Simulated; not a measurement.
Crystal: CuO.

```
Cu O
1.0
     0.00000    2.32725    2.32725
     2.32725    0.00000    2.32725
     2.32725    2.32725    0.00000
Cu O
1 1
Direct
  0.00000 0.00000 0.00000
  0.25000 0.25000 0.25000
```

Measurements of this composition are mostly on another form, of space group No. 15.

```yaml
Program: an electronic-structure code
Task: relaxation of cell and atoms
Functional: PBE
Potentials_or_basis: built-in PAW
Cutoff: "420 eV (not typed: the program's choice for these potentials)"
k_mesh: 10 × 10 × 10
Occupations: fermi-dirac, width 0.05 eV
Spin: no spin polarisation
```

At the start: volume 12.60 Å³/atom.

Question: Where does the relaxation end?

Answer: It ends after 8 steps and the volume is 11.58 Å³/atom (-8.2 %); space group F-43m (No. 216, to 0.05 Å).

Step by step:
| step | energy change (eV) | largest force (eV/Å) | volume (Å³) |
| --- | --- | --- | --- |
| 1 | 0.0000 | 0.0000 | 25.21 |
| 2 | -0.0505 | 0.0000 | 24.22 |
| 3 | -0.0721 | 0.0000 | 23.07 |
| 4 | -0.0719 | 0.0000 | 23.23 |
| 5 | -0.0719 | 0.0000 | 23.22 |
| 6 | -0.0665 | 0.0000 | 23.22 |
| 7 | -0.0669 | 0.0000 | 23.15 |
| 8 | -0.0667 | 0.0000 | 23.15 |

Final structure:
```xyz
2
Lattice="0.0000 2.2622 2.2622 2.2622 0.0000 2.2622 2.2622 2.2622 0.0000" Properties=species:S:1:pos:R:3 pbc="T T T"
Cu    0.0000    0.0000    0.0000
O     1.1311    1.1311    1.1311
```

Caveat: the plane-wave basis is chosen anew once the cell has moved, so the energies of steps on either side of that aren't comparable; the pressure holds a Pulay correction of +0.6 GPa for the finite cutoff; an odd number of electrons without spin polarisation forces a metal; a magnetic or distorted state may lie lower; the run has no spin polarisation.

The PBE cell relaxation behind this (2 atoms in its input) needed 10 s of wall time on 2 threads of Arm Neoverse V1, with a peak memory of 0.31 GiB. Command: `dft run input.yaml --threads 2 --pin off --max-ram 5632MiB --backend cpu --events-out ev --progress --plain --runs-dir out`. The host was shared, and the program was a development build.
